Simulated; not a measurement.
# LaCuSeO (P4/nmm): a vacancy on O

What happens around a vacancy on O in LaCuSeO (P4/nmm)? The defect sits in a supercell of 32 host atoms, whose cell is held.

Program: an electronic-structure code. Level of theory: DFT PBEsol, scalar-relativistic, plane waves, PAW. These are calculated values, not measurements.

2 further runs of the same task are left out: 2 set aside as unsound or not needed. Runs told in other sessions of the task aren't counted.

### 1 The starting structure

The cell holds 31 atoms (Cu8La8O7Se8): a = 8.034 Å, b = 8.034 Å, c = 8.633 Å, α = 90.00°, β = 90.00°, γ = 90.00°.

The coordinates of this cell stand in the input of its own run.

The host was relaxed before at PBEsol: a = 4.017 Å, b = 4.017 Å, c = 8.633 Å, α = 90.00°, β = 90.00°, γ = 90.00° (conventional cell), 17.416 Å³/atom.

Places, in fractions of the supercell: a vacancy on O at (0.500, 0.500, 1.000). The start keeps the symmetry of the ideal site.

### 2 Band edges of the host over the zone

The input, input.yaml:

```yaml
crystal:
  lattice:
    - [4.0172496635, 0.0, 0.0]
    - [0.0, 4.0172496635, 0.0]
    - [0.0, 0.0, 8.6334073467]
  atoms:
    - { symbol: La, position: [0.5, 0.0, 0.1427400097] }
    - { symbol: La, position: [0.0, 0.5, 0.8572599903] }
    - { symbol: Cu, position: [0.0, 0.0, 0.5] }
    - { symbol: Cu, position: [0.5, 0.5, 0.5] }
    - { symbol: O, position: [0.0, 0.0, 0.0] }
    - { symbol: O, position: [0.5, 0.5, 0.0] }
    - { symbol: Se, position: [0.5, 0.0, 0.6686459257] }
    - { symbol: Se, position: [0.0, 0.5, 0.3313540743] }
basis:
  ecutwfc: 420
  xc_grid: 2
kpoints:
  mp_grid: { grid: [6, 6, 4] }
  band_path: { path: [VBM, CBM], npoints: 2 }
hamiltonian:
  xc: pbesol
scf:
  occupations: { method: gaussian, width: 0.02 }
output:
  forces: true
  stress: true
  eigenvalues: true
```

On the command line:

```sh
$ dft run input.yaml --threads 8 --pin off --max-ram 14336MiB --backend cpu --events-out ev --progress --plain --runs-dir out
```

What it wrote (excerpt; [...] marks lines left out):

```text
Warning: RAYON_NUM_THREADS=8 ignored (pool sized by the plan → 8); use --threads N
[...]
Pseudopotentials: kind: paw
Pseudopotential: La, paw, valence charge 11, recommended cutoff 420 eV (normal), La.paw
Pseudopotential: Cu, paw, valence charge 19, recommended cutoff 420 eV (normal), Cu.paw
Pseudopotential: O, paw, valence charge 6, recommended cutoff 420 eV (normal), O.paw
Pseudopotential: Se, paw, valence charge 16, recommended cutoff 420 eV (normal), Se.paw
Functional definition: PBEsol
[...]
Crystal: 8 atoms, lattice volume = 139.328 Å³
Basis set: ecut = 420 eV, 2733 PW (Γ), exchange–correlation on 54×54×120 points (8 copies of the dense FFT grid, shifted against one another)
[...]
E sigma→0 (E₀):  -37481.438836 eV
Fermi energy:    13.247236 eV
[...]
--- Forces (eV/Å), atoms counted from 1 ---
  atom   1  La     0.00000000     0.00000000     0.00002432
  atom   2  La     0.00000000     0.00000000    -0.00002432
  atom   3  Cu     0.00000000     0.00000000     0.00000000
  atom   4  Cu     0.00000000     0.00000000    -0.00000000
  atom   5  O      0.00000000     0.00000000    -0.00000000
  atom   6  O      0.00000000     0.00000000     0.00000000
  atom   7  Se     0.00000000     0.00000000    -0.00279715
  atom   8  Se     0.00000000     0.00000000     0.00279715
[...]
--- Stress (GPa, compression-positive) ---
       -0.038972       0.000000       0.000000
        0.000000      -0.038972       0.000000
        0.000000       0.000000       0.001272
  P = ⅓ Tr σ = -0.0256 GPa (-0.256 kbar)
--- Band table (eV; the first three rows and the last of 30) ---
[...]
```

It took 8.2 s on 8 threads of Arm Neoverse V2, shared host; peak memory 0.84 GiB.

Result: volume 17.416 Å³/atom, pressure -0.03 GPa, gap on the mesh 1.41 eV.

The search over the zone gives a gap of 1.41 eV.

### 3 The perfect crystal in the supercell of 32 atoms

The input, input.yaml:

```yaml
crystal:
  lattice:
    - [0.0, 8.0344993271, 0.0]
    - [8.0344993271, 0.0, 0.0]
    - [0.0, 0.0, -8.6334073467]
  atoms:
    - { symbol: La, position: [0.5, 0.25, 0.8572599903] }
    - { symbol: La, position: [0.0, 0.25, 0.8572599903] }
    - { symbol: La, position: [0.5, 0.75, 0.8572599903] }
    - { symbol: La, position: [0.0, 0.75, 0.8572599903] }
    - { symbol: La, position: [0.25, 0.5, 0.1427400097] }
    - { symbol: La, position: [0.75, 0.5, 0.1427400097] }
    - { symbol: La, position: [0.25, 0.0, 0.1427400097] }
    - { symbol: La, position: [0.75, 0.0, 0.1427400097] }
    - { symbol: Cu, position: [0.0, 0.0, 0.5] }
    - { symbol: Cu, position: [0.5, 0.0, 0.5] }
    - { symbol: Cu, position: [0.0, 0.5, 0.5] }
    - { symbol: Cu, position: [0.5, 0.5, 0.5] }
    - { symbol: Cu, position: [0.25, 0.25, 0.5] }
    - { symbol: Cu, position: [0.75, 0.25, 0.5] }
    - { symbol: Cu, position: [0.25, 0.75, 0.5] }
    - { symbol: Cu, position: [0.75, 0.75, 0.5] }
    - { symbol: O, position: [0.5, 0.5, 1.0] }
    - { symbol: O, position: [0.0, 0.5, 1.0] }
    - { symbol: O, position: [0.5, 0.0, 1.0] }
    - { symbol: O, position: [0.0, 0.0, 1.0] }
    - { symbol: O, position: [0.25, 0.25, 0.0] }
    - { symbol: O, position: [0.75, 0.25, 0.0] }
    - { symbol: O, position: [0.25, 0.75, 0.0] }
    - { symbol: O, position: [0.75, 0.75, 0.0] }
    - { symbol: Se, position: [0.0, 0.25, 0.3313540743] }
    - { symbol: Se, position: [0.5, 0.25, 0.3313540743] }
    - { symbol: Se, position: [0.0, 0.75, 0.3313540743] }
    - { symbol: Se, position: [0.5, 0.75, 0.3313540743] }
    - { symbol: Se, position: [0.25, 0.0, 0.6686459257] }
    - { symbol: Se, position: [0.75, 0.0, 0.6686459257] }
    - { symbol: Se, position: [0.25, 0.5, 0.6686459257] }
    - { symbol: Se, position: [0.75, 0.5, 0.6686459257] }
basis:
  ecutwfc: 420
  xc_grid: 2
kpoints:
  mp_grid: { grid: [2, 2, 2], shift: [0.5, 0.5, 0.5] }
hamiltonian:
  xc: pbesol
scf:
  occupations: { method: gaussian, width: 0.02 }
output:
  forces: true
  stress: true
  eigenvalues: true
```

On the command line:

```sh
$ dft run input.yaml --threads 8 --pin off --max-ram 14336MiB --backend cpu --events-out ev --progress --plain --runs-dir out
```

What it wrote (excerpt; [...] marks lines left out):

```text
Warning: RAYON_NUM_THREADS=8 ignored (pool sized by the plan → 8); use --threads N
[...]
[... 5 set-up lines as earlier in the session ...]
[...]
  atom   4  La    -0.00000000     0.00000000    -0.02916854
  atom   5  La    -0.00000000     0.00000000     0.02916854
  atom   6  La    -0.00000000    -0.00000000     0.02916854
  atom   7  La     0.00000000    -0.00000000     0.02916854
  atom   8  La    -0.00000000     0.00000000     0.02916854
[...]
--- Stress (GPa, compression-positive) ---
       -0.093665       0.000000       0.000000
       -0.000000      -0.093665       0.000000
       -0.000000       0.000000       0.035423
  P = ⅓ Tr σ = -0.0506 GPa (-0.506 kbar)
--- Band table (eV) ---
[...]
```

Run time: 2.9 s. Hardware: 8 threads of Arm Neoverse V2, shared host; peak memory 1.1 GiB.

Read off: volume 17.416 Å³/atom, pressure -0.05 GPa, gap on the mesh 2.39 eV.

(Continued in part 2 of 3.)
